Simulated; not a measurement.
The calculation used DFT PBE, scalar-relativistic, plane waves, PAW. Several structures of Ba3Bi2 were relaxed, and the powder pattern of one of them was computed from 10° to 70° in 2θ (λ = 1.5406 Å; lines under 1 % are left out).

Cu Kα1 powder pattern (kinematic, no thermal factors).
```
2θ (°)  relative intensity
 17.65                  10
 18.40                  27
 19.92                  51
 25.06                  74
 25.60                  25
 26.73                  49
 27.75                  22
 31.27                 100
 33.08                  72
 35.73                  66
 37.29                   3
 37.73                   8
 40.12                   3
 40.48                  16
 41.24                  17
 41.54                   3
 44.47                  11
 45.83                  22
 49.48                  47
 50.69                  31
 51.43                  24
 52.60                   5
 54.09                   4
 55.08                   7
 55.69                   4
 55.93                   2
 58.04                  15
 58.31                   2
 58.90                  11
 59.44                  10
 60.46                   9
 61.43                  30
 62.52                  12
 63.52                   5
 63.56                  31
 65.22                   3
 65.52                   3
 67.95                   4
```

Question: Which structure gives it?
A. Space group R-3m (No. 166), trigonal, a = 5.819 Å, c = 23.056 Å. Ba on a site of symmetry -3m has 6 Bi at 3.74 Å and 6 Ba at 4.23 Å; Ba on a site of symmetry 3m has 3 Bi at 3.49 Å, 1 Bi at 4.21 Å and 6 Ba at 4.21–4.23 Å; Bi has 3 Ba at 3.49 Å and 3 Ba at 3.74 Å.
B. Space group R32 (No. 155), trigonal, a = 8.701 Å, c = 12.771 Å. Ba has 4 Bi at 3.54–3.60 Å and 4 Ba at 4.31–4.36 Å; around Bi lie 6 Ba at 3.54–3.60 Å.
C. Space group P-3m1 (No. 164), trigonal, a = 6.016 Å, c = 7.559 Å. Ba on a site of symmetry 3m has 4 Bi at 3.55–3.65 Å, 1 Bi at 3.91 Å, 3 Ba at 4.17 Å and 3 Ba at 4.54 Å; Ba on a site of symmetry -3m has 6 Bi at 3.82 Å and 6 Ba at 4.17 Å; Bi has 8 Ba at 3.55–3.91 Å.
D. Space group P-4m2 (No. 115), tetragonal, a = 5.022 Å, c = 9.637 Å. Ba on a site of symmetry 2mm is surrounded by 5 Bi at 3.63–3.67 Å and 6 Ba at 4.28–4.47 Å; Ba on a site of symmetry -4m2 has 4 Bi at 3.58 Å and 4 Ba at 4.28 Å; Bi is surrounded by 7 Ba at 3.58–3.67 Å.

Answer: D. Its strongest line, at 2θ = 31.27°, has d = λ/(2 sin θ) = 2.859 Å and is the (1 1 2) reflection of the conventional P-4m2 cell with a = 5.022 Å, c = 9.637 Å. The others have their strongest lines at 26.2° (A); 29.3° (B); 29.7° (C).

The cells needn't be stable.
